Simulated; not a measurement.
The calculation used DFT PBE, scalar-relativistic, plane waves, PAW. Settings: cutoff 420 eV, Γ-centred meshes spaced at most about 0.3 Å⁻¹, and about 0.25 Å⁻¹ or finer for metals (2π included), Gaussian smearing. Spin is collinear.

These are static total energies at zero pressure.

**Question.** Order these relaxed structures of Cr₄GeS₂ by energy, lowest first, with the energy over the lowest of them.
A.
(opposed, unequal moments (Cr +1.4, Cr -2.1 μB))
```xyz
7
Lattice="3.4159 0.0000 0.0000 0.0000 3.4159 0.0000 0.0000 0.0000 9.0434" Properties=species:S:1:pos:R:3 pbc="T T T"
Cr    1.7079    0.0000    0.0151
Cr    0.0000    1.7079    0.0151
Cr    1.7079    1.7079    2.5525
Ge    0.0000    0.0000    4.1403
Cr    1.7079    1.7079    7.1352
S     0.0000    0.0000    7.1467
S     0.0000    0.0000    1.6037
```

B.
(parallel moments up to 1.5 μB)
```xyz
7
Lattice="4.0493 0.0000 0.0000 0.0000 4.0493 0.0000 0.0000 0.0000 5.6872" Properties=species:S:1:pos:R:3 pbc="T T T"
Cr    0.0000    2.0247    1.4356
Cr    2.0247    0.0000    4.2517
Cr    0.0000    2.0247    4.2517
Cr    2.0247    0.0000    1.4356
Ge    2.0247    2.0247    0.0000
S     0.0000    0.0000    0.0000
S     2.0247    2.0247    2.8436
```

C.
(parallel moments up to 1.7 μB)
```xyz
7
Lattice="3.0300 0.0000 0.0000 0.0000 1.8534 9.0715 0.0000 -1.8534 9.0715" Properties=species:S:1:pos:R:3 pbc="T T T"
Cr    1.5150    0.0000    8.3557
Cr    0.0000    0.0000   17.2277
Cr    1.5150    0.0000   11.5690
Cr    0.0000    0.0000    6.3724
Ge    0.0000    0.0000    3.7722
S     1.5150    0.0000   15.3849
S     1.5150    0.0000    0.7882
```

**Answer.** C (0 meV/atom), A (162 meV/atom), B (259 meV/atom). Forms: C Amm2; A P4mm; B P4/mmm. Counting Ge or S atoms around Cr (for each partner element, those within 1.25 times its shortest distance or 1.15 times the sum of covalent radii, where it is the nearest in units of that sum or under 1.3; a plus sign parts groups by distance over the sum of covalent radii; a slash parts the counts of unlike sites): C has Cr 2+2/4/5/6; A has Cr 4/8; B has Cr 6. Origin: A and B, invented; C, invented, then shaken at random and relaxed again.

No Hubbard U is applied to the 3d shell of Cr. Another magnetic order may lie lower. Cells relaxed within their symmetry can be saddle points. Some structure types and database cells were kept out of the candidates from the start, so a known form may be missing.
